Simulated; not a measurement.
# Ru (sc type): the cost of one run

Computed with an electronic-structure code (DFT LDA, with the methods named in each step, unless a step's input says otherwise).

This is Ru in the simple cubic structure; at room conditions it is hcp.

1 further run of the same task is left out (set aside as unsound or not needed). Runs told in other sessions of the task aren't counted.

**1. The structure to begin with**

It takes space group Pm-3m (No. 221, cubic). The conventional cell has a = 2.464 Å, b = 2.464 Å, c = 2.464 Å, α = 90.00°, β = 90.00°, γ = 90.00°. Ru (site symmetry m-3m) is surrounded by 6 Ru at 2.46 Å.

Coordinates:

```
Ru
1.0
     2.46432    0.00000    0.00000
     0.00000    2.46432    0.00000
     0.00000    0.00000    2.46432
Ru
1
Direct
  0.00000 0.00000 0.00000
```

Whether this phase is the stable one at these pressures isn't tested.

**2. The reference volume, LAPW**

input.yaml

```yaml
crystal:
  lattice:
    - [2.4643159239, 0.0, 0.0]
    - [0.0, 2.4643159239, 0.0]
    - [0.0, 0.0, 2.4643159239]
  atoms:
    - { symbol: Ru, position: [0.0, 0.0, 0.0] }
kpoints:
  mp_grid: { grid: [17, 17, 17] }
  band_path:
    path:
      - [0.0, 0.0, 0.0]
      - [0.0, 0.5, 0.0]
      - [0.5, 0.5, 0.0]
      - [0.0, 0.0, 0.0]
      - [0.5, 0.5, 0.5]
      - [0.0, 0.5, 0.0]
      - [0.5, 0.5, 0.5]
      - [0.5, 0.5, 0.0]
    npoints: 14
scf:
  occupations: { method: fermi_dirac, width: 0.1 }
hamiltonian:
  xc: lda
  pseudopotentials: { kind: all_electron, lapw: { basis_error: 0.001 } }
output:
  forces: true
  stress: true
  eigenvalues: true
  populations: true
  dos: { projected: true, de: 0.2, e_range: [-14, 8] }
```

Launch:

```bash
$ dft run input.yaml --threads 1 --pin off --max-ram 2048MiB --backend cpu --events-out ev --progress --plain --runs-dir out
```

What time and memory should one allow on 1 thread of Arm Neoverse V1, shared host?

About 21 s, with a peak of 0.35 GiB.
